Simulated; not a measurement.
Formation energy of WC-type ThP

Level of theory: DFT, PBE, scalar-relativistic, no spin polarisation; plane waves to 420 eV with PAW datasets, 10×10×10 k-mesh, Gaussian smearing of 0.05 eV. The datasets are the program's generated set soft_2.

This is a trial structure; measured cells of the compound in the Crystallography Open Database are in space group Fm-3m (rock salt).

The structure is hexagonal, space group P-6m2 (No. 187). The conventional cell has a = 3.951 Å, b = 3.951 Å, c = 3.758 Å, α = 90.00°, β = 90.00°, γ = 120.00°. Th (site symmetry -6m2) has 6 P at 2.96 Å as nearest neighbours. Around P (site symmetry -6m2) lie 6 Th at 2.96 Å. (Neighbours are counted to 15 % beyond the shortest distance.)

The elements were computed in their standard states with the same datasets, cutoff and functional (metals past bismuth relaxed, though not below 94.5 % of their measured volumes, the rest of the way estimated from pressure and bulk modulus). Absolute energies hang on the potentials; compare differences alone.

Energy of the relaxed cell (2 atoms, smearing extrapolated to zero): -13991.869 eV. Elements, in eV/atom: Th -13233.677, P -755.674.

What is the formation energy?

[-13991.869 − (1 × -13233.677 + 1 × -755.674)] / 2 = -1.26 eV/atom, or -121 kJ per mole of atoms.

The value is for 0 K, without zero-point energy. A negative value shows stability against the elements alone, not against other compounds or structures.

With 17 valence electrons in the calculation's cell and no magnetic order, the bands, two electrons each, can't all be full or empty: band theory demands a metal. (Only strong correlation, outside this picture, could make a Mott insulator of it.) A formal count (Th⁴⁺, P³⁻) leaves 1 electron a formula unit beyond the anions' closed shells. It goes into the bands above the anion p states, which fits the metal found.

Spin–orbit coupling, which matters for such heavy elements, is left out. Spin polarisation wasn't tried.

Wall times with 2 atoms in the input, where recorded: PBE fixed-volume relaxation (7 runs), 12 to 14 s each; PBE single point, 17 s. They ran on 2 threads of Arm Neoverse V2. Launch command: `dft run input.yaml --threads 2 --pin off --max-ram 3072MiB --backend cpu --events-out ev --progress --plain --runs-dir out`. The times give a sense of scale, and aren't a controlled comparison. The hosts were shared, so the times are rough. The program was a development build.
